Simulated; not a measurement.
This guess for Sn3S5 is about to be relaxed.

```cif
data_structure
_symmetry_space_group_name_H-M 'P 1'
_symmetry_Int_Tables_number 1
_cell_length_a 3.9158
_cell_length_b 3.9158
_cell_length_c 13.7240
_cell_angle_alpha 90.000
_cell_angle_beta 90.000
_cell_angle_gamma 90.000
_cell_volume 210.44
loop_
_atom_site_label
_atom_site_type_symbol
_atom_site_fract_x
_atom_site_fract_y
_atom_site_fract_z
_atom_site_occupancy
Sn1 Sn 0.50000 0.50000 0.12500 1
Sn2 Sn 0.50000 0.50000 0.87500 1
Sn3 Sn 0.00000 0.00000 0.50000 1
S1 S 0.00000 0.00000 0.25000 1
S2 S 0.00000 0.00000 0.75000 1
S3 S 0.00000 0.00000 0.00000 1
S4 S 0.50000 0.50000 0.37500 1
S5 S 0.50000 0.50000 0.62500 1
```

All numbers below come from DFT PBE, scalar-relativistic, plane waves, PAW. Cutoff 420 eV, Gaussian smearing, Γ-centred meshes. Cell and atoms relax first on a coarse mesh, the cell is then made exact in the group found at 0.06 to 0.08 Å, and last on a converged mesh; the steps can't lower the symmetry of their start. No spin polarisation.

A guess keeps its type if space group and coordination stay and the shape of the cell changes little (axis ratios within about 15 %, angles within 6°); the volume may change.

Question: Does this structure survive the relaxation?

Answer: It doesn't keep its type. The symmetry stays P4/mmm (No. 123). The volume per atom shrinks by 3.4 %, from 26.3 to 25.4 Å³. The shortest distance goes from 3.26 Å (Sn–S and S–S) to 2.34 Å (S–S). The ratio c/a of the conventional cell changes by a factor of 1.02. Counting neighbours within 15 % of an atom's shortest distance, the start has S 10, Sn 10 and the end S 1/2, Sn 5/8. In detail, at the end around Sn on a site of symmetry 4mm lie 1 S at 2.47 Å and 4 S at 2.78 Å; Sn on a site of symmetry 4/mmm has 8 S at 3.10 Å; S on a site of symmetry 4mm is surrounded by 1 S at 2.34 Å and 4 Sn at 2.78 Å; 2 more sites not described.

Space group P4/mmm (No. 123). a = 3.845 Å, b = 3.845 Å, c = 13.753 Å, α = 90.00°, β = 90.00°, γ = 90.00°
```json
{"atom": "Sn", "site": "2h", "symmetry": "4mm", "x": "0.5000", "y": "0.5000", "z": "0.2126"}
{"atom": "Sn", "site": "1b", "symmetry": "4/mmm", "x": "0.0000", "y": "0.0000", "z": "0.5000"}
{"atom": "S", "site": "2g", "symmetry": "4mm", "x": "0.0000", "y": "0.0000", "z": "0.1702"}
{"atom": "S", "site": "1a", "symmetry": "4/mmm", "x": "0.0000", "y": "0.0000", "z": "0.0000"}
{"atom": "S", "site": "2h", "symmetry": "4mm", "x": "0.5000", "y": "0.5000", "z": "0.3924"}
```

The last run used an 8×8×4 mesh (in the run's order of axes) for its 8-atom cell and Gaussian smearing of 0.10 eV. A structure relaxed within its symmetry needn't be a true minimum. Another cell of the same search, in P1, lies 46 meV/atom lower, so this cell isn't the stable form at this level.

In counts of neighbours, a slash parts the counts of unlike sites.

Timing: 3 of the runs behind this (PBE cell relaxation; inputs of 8 atoms) needed 1.9 to 2.6 min of wall time each, on 1 to 4 threads of Intel Xeon Platinum 8259CL (Skylake/Cascade Lake). Launch command of the longest: `dft run input.yaml --threads 4 --pin off --max-ram 10240MiB --backend cpu --events-out ev --progress --plain --runs-dir out`. The hosts were shared with other jobs. The program was a development build.
